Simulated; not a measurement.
All numbers below come from DFT PBE, scalar-relativistic, plane waves, PAW. All cells share a 420 eV cutoff and Γ-centred k meshes spaced at most about 0.3 Å⁻¹ (about 0.25 or finer for metals, 2π included). No spin polarisation.

These are static total energies at zero pressure.

Question: Which of these relaxed structures of TaMoW is the lowest in energy?
A.

```
Ta Mo W
1.0
     4.53433    0.00000    0.00000
    -2.26717    3.92685    0.00000
     0.00000    0.00000    2.79657
Ta Mo W
1 1 1
Direct
  0.33333 0.66667 0.49337
  0.66667 0.33333 0.16146
  0.00000 0.00000 0.84517
```

B.

```
Ta Mo W
1.0
     3.06090    0.00000    0.00000
     0.00000    3.06090    0.00000
     0.00000    0.00000    5.95107
Ta Mo W
1 1 1
Direct
  0.50000 0.50000 0.32757
  0.00000 0.00000 0.03285
  0.50000 0.50000 0.77339
```

C.

```
Ta Mo W
1.0
     0.00000    2.29222    6.77252
     1.60491    0.00000    6.77252
     1.60491    2.29222    0.00000
Ta Mo W
1 1 1
Direct
  0.66629 0.66629 0.33371
  0.99756 0.99756 0.00244
  0.33615 0.33615 0.66385
```

D.

```
Ta Mo W
1.0
    -2.19535    2.19535    6.13501
     2.19535   -2.19535    6.13501
     2.19535    2.19535   -6.13501
Ta Mo W
2 2 2
Direct
  0.50000 0.00000 0.50000
  0.00000 0.50000 0.50000
  0.75000 0.25000 0.50000
  0.25000 0.75000 0.50000
  0.63352 0.63352 0.00000
  0.36648 0.36648 0.00000
```

Answer: A. The next of these, C, lies 21 meV/atom higher. Forms: A P3m1; C Fmm2; B P4mm; D I4/mmm. Counting all near atoms (those within 1.25 times the shortest distance at each site; a plus sign parts nearer from farther groups): A has Ta 8+6, Mo 8+6, W 8+6; C has Ta 8+6, Mo 8+6, W 8+6; B has Ta 10, Mo 12, W 5+5; D has Ta 4+6, Mo 4+6, W 8. Origin: A, invented, then shaken at random and relaxed again; B and D, invented; C, reached from a Materials Project cell.

For metals, differences of a few meV/atom aren't resolved. Spin–orbit coupling, which can matter for Ta and W, is left out. Cells relaxed within their symmetry can be saddle points. Some candidate types were left out of the draw beforehand, so a known form may be missing.
